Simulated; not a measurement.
Pressure against volume in BeS

The cell was reached from a generator's guess, though it ends in a space group that the Crystallography Open Database lists for this formula.

These are results of DFT PBE, scalar-relativistic, plane waves, PAW, not measurements. Cutoff 420 eV, Γ-centred 8×8×8 mesh (2-atom cell), Gaussian smearing of 0.02 eV, no spin polarisation.

Space group F-43m (No. 216). a = 4.876 Å, b = 4.876 Å, c = 4.876 Å, α = 90.00°, β = 90.00°, γ = 90.00°
```json
{"atom": "Be", "site": "4c", "symmetry": "-43m", "x": "0.2500", "y": "0.2500", "z": "0.2500"}
{"atom": "S", "site": "4b", "symmetry": "-43m", "x": "0.5000", "y": "0.0000", "z": "0.0000"}
```

The cell was set to several volumes, with shape and atoms relaxed at each where symmetry leaves them free. Pressure is positive in compression, and energies count from the lowest row.

| row | V (Å³/atom) | P (GPa) | ΔE (meV/atom) | gap on mesh (eV) |
| --- | --- | --- | --- | --- |
| 1 | 12.752 | 15.13 | 74.2 | 2.83 |
| 2 | 13.187 | 10.48 | 39.6 | 2.92 |
| 3 | 13.622 | ? | ? | ? |
| 4 | 14.056 | 3.01 | 4.0 | 3.08 |
| 5 | 14.491 | 0.01 | 0.0 | 3.15 |
| 6 | 14.926 | -2.59 | 3.6 | 3.21 |
| 7 | 15.361 | -4.84 | 13.8 | 3.26 |
| 8 | 15.940 | -7.38 | 36.0 | 3.33 |

Q: Find B = −V·ΔP/ΔV from rows 4 and 6 and from rows 1 and 2, and from the two its slope B′ and its value B0 at zero pressure.

A: Rows 4 and 6 give −(14.056 + 14.926)/2 × (-2.59 − (3.01))/(14.926 − 14.056) = 93.3 GPa at a mean pressure of 0.21 GPa. Rows 1 and 2 give −(12.752 + 13.187)/2 × (10.48 − (15.13))/(13.187 − 12.752) = 138.6 GPa at a mean pressure of 12.80 GPa. So B′ = (138.6 − 93.3)/(12.80 − (0.21)) = 3.60 and B0 = 93.3 − 3.60 × (0.21) = 92.5 GPa. A third-order Birch–Murnaghan fit to all the energies gives B0 = 92.9 GPa and B′ = 3.8.

Q: Estimate the pressure and energy of row 3.

A: From row 5, V0 = 14.491 × (1 + (0.01)/92.5) = 14.493 Å³/atom. Murnaghan's form P = (B0/B′)·[(V0/V)^B′ − 1] gives (92.5/3.60) × [(14.493/13.622)^3.60 − 1] = 6.42 GPa; the computed pressure is 6.47 GPa, so the estimate is off by -0.05 GPa. The work of compression from row 4, with the mean of the two pressures, gives ΔE = 4.0 + (6.42 + 3.01)/2 × (14.056 − 13.622)/160.2 × 1000 = 16.8 meV/atom (1 eV/Å³ = 160.2 GPa); the computed value is 16.7 meV/atom.

Q: Fit the gap against pressure through the other rows and estimate it at the computed pressure of row 3.

A: Over the 7 rows the mean pressure is 1.9743 GPa and the mean gap is 3.111 eV. The sums of products of deviations are S_xx = 405.1 and S_xy = -8.946, so the slope is -8.946/405.1 = -0.02208 (r = -1.00, rms misfit 0.01 eV). At 6.47 GPa the line gives 3.111 + (-0.02208) × (6.47 − 1.9743) = 3.01 eV. The computed value is 3.00 eV, so the line is off by +0.01 eV, no more than the largest miss among the fitted rows (0.01 eV).

Kohn–Sham gaps at this level usually fall short of measured ones. All volumes keep the k mesh of the relaxed cell. A later test with randomly moved atoms came back to the same energy, though modes that don't fit the test's cell weren't probed.

Wall times with 2 atoms in the input, where recorded: PBE single point (7 runs), 1.5 to 2.3 s each; PBE cell relaxation, 3.6 s. They ran on one thread of Arm Neoverse N1. Launch command: `dft run input.yaml --threads 1 --pin off --max-ram 2560MiB --backend cpu --events-out ev --progress --plain --runs-dir out`. Each time covers all that its run computed. The hosts were shared, so the times are rough. The program was a development build.
